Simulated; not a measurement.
**Structure search for TaBrF4**

Theory: DFT PBE, scalar-relativistic, plane waves, PAW. Settings: cutoff 420 eV, Γ-centred meshes spaced at most about 0.3 Å⁻¹, and about 0.25 Å⁻¹ or finer for metals (2π included), Gaussian smearing. Spin is collinear in cells that carry moments; the others ran without spin or lost their moments.

The zero of energy is the elements' standard structures at the same level (F₂ as a molecule); no fitted shifts are applied. The references include crystalline Br.

These are static total energies at zero pressure. Only the structures computed here compete, so a lower one can exist. Weakly bound directions are ill-defined at this level, which has no dispersion term (P4/mmm at 19.3 Å³/atom, P4/mmm at 18.9 Å³/atom, P4/mmm at 24.3 Å³/atom), and this can change margins and order among such cells. Spin–orbit coupling, which can matter for Ta, is left out. Kohn–Sham gaps at this level usually fall short of measured ones. The zero gap of P4/mmm at 19.3 Å³/atom, P4/mmm at 18.9 Å³/atom, Cmmm, P4/mmm at 24.3 Å³/atom may come from the functional, which often closes small gaps. The reference form of Br is held partly by dispersion forces, which this level lacks. The magnetic state reached may not be the lowest.

Invented guesses were relaxed alike, and ends that match in structure, energy and magnetic state were merged. ΔE counts from the first row. Coordination counts Br or F atoms around Ta (for each partner element, those within 1.25 times its shortest distance or 1.15 times the sum of covalent radii, where it is the nearest in units of that sum or under 1.3; a plus sign parts groups by distance over the sum of covalent radii; the shortest distance is added where it exceeds 1.18 times the sum of covalent radii). The ends were matched against large subsets of the Crystallography Open Database and the Materials Project, so a missing match doesn't prove that a structure is unreported.

| # | reached from | type and space group | atoms | Å³/atom | coordination | ΔE (meV/atom) | gap on mesh (eV) | moments | in databases |
| --- | --- | --- | --- | --- | --- | --- | --- | --- | --- |
| 1 | KAlF4 type (P4/mmm) | P4/mmm (No. 123) | 6 | 19.3 | Ta 6 | 0 | 0.00 | none | no match |
| 2 | NbVH4 type (P4/mmm) | P4/mmm (No. 123) | 6 | 18.9 | Ta 8 | 67 | 0.00 | opposed, 0.4 μB | no match |
| 3 | ErAlNi4 type (Cmmm) | Cmmm (No. 65) | 6 | 11.9 | Ta 12 | 493 | 0.00 | none | no match |
| 4 | HoCu4Au type (F-43m) | F-43m (No. 216) | 6 | 10.9 | Ta 4+12 | 1516 | 0.22 | none | no match |
| 5 | AlTlF4 type (P4/mmm) | P4/mmm (No. 123) | 6 | 24.3 | Ta 8 from 3.0 Å | 2338 | 0.00 | parallel, 2.0 μB | no match |

The lowest: Space group P4/mmm (No. 123), tetragonal, a = 4.096 Å, c = 6.908 Å. Ta is surrounded by 2 F at 1.85 Å and 4 F at 2.05 Å; Br is surrounded by 8 F at 3.31 Å (long against covalent radii, as for large ions); F on a site of symmetry 4mm is surrounded by 1 Ta at 1.85 Å, 4 F at 2.76 Å, 1 F at 3.21 Å and 4 Br at 3.31 Å; F on a site of symmetry mmm has 2 Ta at 2.05 Å. Its energy over the elements is −2.31 eV/atom. It lies below the elements, which doesn't yet make it stable against other compounds or structures. An observed structure of this formula, if there is one, may be missing.

```
Ta Br F
1.0
     4.09611    0.00000    0.00000
     0.00000    4.09611    0.00000
     0.00000    0.00000    6.90836
Ta Br F
1 1 4
Cartesian
  2.0481 2.0481 3.4542
  0.0000 0.0000 0.0000
  2.0481 2.0481 5.3010
  2.0481 2.0481 1.6074
  2.0481 0.0000 3.4542
  0.0000 2.0481 3.4542
```

The second: Space group P4/mmm (No. 123), tetragonal, a = 3.508 Å, c = 9.226 Å. Ta is surrounded by 8 F at 2.09 Å; around Br lie 4 Br at 3.51 Å and 8 F at 3.90 Å (long against covalent radii, as for large ions); around F lie 2 Ta at 2.09 Å, 1 F at 2.26 Å, 4 F at 2.48 Å, 4 F at 3.36 Å, 4 F at 3.51 Å and 2 Br at 3.90 Å. Counting Br or F atoms around Ta, the first has Ta 6 and the second has Ta 8. Cells relaxed within their symmetry can be saddle points.

```
Ta Br F
1.0
     3.50771    0.00000    0.00000
     0.00000    3.50771    0.00000
     0.00000    0.00000    9.22558
Ta Br F
1 1 4
Direct
  0.00000 0.00000 0.00000
  0.50000 0.50000 0.50000
  0.50000 0.00000 0.87734
  0.00000 0.50000 0.12266
  0.50000 0.00000 0.12266
  0.00000 0.50000 0.87734
```

Some structure types and database cells were kept out of the candidates from the start, so a known form may be missing.
